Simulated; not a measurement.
**LaBi: elastic constants from stress and strain**

```yaml
crystal:
  lattice:
    - [0.00000, 3.70368, 3.70368]
    - [3.70368, 0.00000, 3.70368]
    - [3.70368, 3.70368, 0.00000]
  atoms:
    - { symbol: La, position: [0.00000, 0.00000, 0.00000] }
    - { symbol: Bi, position: [0.25000, 0.25000, 0.25000] }
```

Atoms are numbered in the order listed.

The cell was built from the zincblende type and relaxed in the same program, and has space group F-43m; it needn't be a known or the stable phase.

No spin–orbit coupling, which matters for the heavy atoms here.

Method: DFT, PBE, all-electron LAPW, scalar-relativistic.

Settings: a Γ-centred 10×10×10 k mesh, Fermi–Dirac smearing of 0.05 eV, basis error target 1 meV/atom, no spin polarisation.

The unstrained cell is at 0.01 GPa. Large strains and very small stresses are left out. Each strain is applied once, with fractional coordinates held (clamped ions), and σ below is the change of stress, positive in tension. One finite strain gives stress–strain coefficients at this pressure with an error of the order of the strain times third-order constants, a few per cent for each per cent of strain.

Q: Estimate the stiffness probed by this change, and the stress that it gives: x and y strained by -1 %, z held.

A: σxx = -0.61 GPa, σzz = -0.62 GPa and εxx = εyy = -0.0100, so C12 = σzz/(2εxx) = 31 GPa and C11 + C12 = σxx/εxx = 61 GPa.

Q: What do those two numbers (x and y strained by -1 %, z held) give for C11, and is the cell stable to tetragonal shear?

A: C11 = 61 − 31 = 30 GPa and C11 − C12 = -1 GPa: too near zero for one strain to settle the sign.

Time and hardware: of two timed runs behind this (inputs of 2 atoms), the shorter took 30 s of wall time and the longer 91 s, on one thread (processor not recorded). Launch command of the longer: `dft run input.yaml --threads 1 --pin off --max-ram 2048MiB --backend cpu --events-out ev --progress --plain --runs-dir out`. The program was a development build.
